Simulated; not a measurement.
## Two states of Sc3CoC4

```
Sc Co C
1.0
     3.40754    0.00000    0.00000
     1.64636    6.50521    0.00000
     0.00000    0.00000   13.71307
Sc Co C
3 1 4
Direct
  0.46081 0.02489 0.04310
  0.54528 0.83830 0.26395
  0.27853 0.47258 0.14052
  0.84912 0.18295 0.19975
  0.83903 0.27992 0.06865
  0.72933 0.46780 0.25885
  0.05692 0.79226 0.03549
  0.02009 0.86967 0.14784
```

Method: PBE, with U_eff = 1.53 eV on Co d (all-electron-ortho-atomic projectors); PAW, plane waves to 420 eV, 5×3×1 (shifted by 0.5, 0, 0 steps) mesh, cold occupations (width 0.2004 eV), atoms fixed.

State A: no moments (no spin polarisation). State B: Co4 up (collinear spin).

**Question.** Which state is lower, and how do they differ?

**Answer.** State B is lower by 25.4 meV an atom at zero smearing; in free energy at this smearing B lies -26.9 meV an atom from A.

```tsv
state	free energy (meV/atom)	largest moment in a small sphere (μB)	net moment (μB/cell)	gap on mesh (eV)	pressure (GPa)	largest force (eV/Å)
A	26.9	0.00	0.00	metal	-5.3	4.76
B	0.0	1.23	1.36	metal	-4.8	4.64
```

Origin: a slab in vacuum, so it need not be a known compound. Caveats: the exchange-correlation potential is rough where the density is thin; the k mesh is coarse if the cell is a metal; atoms or cell far from equilibrium; wide smearing; stress is the mean over slab and vacuum.

Of two timed runs behind this (inputs of 8 atoms), the shorter needed 1.9 min of wall time and the longer 2.5 min, on one thread (processor not recorded). The program was a development build.
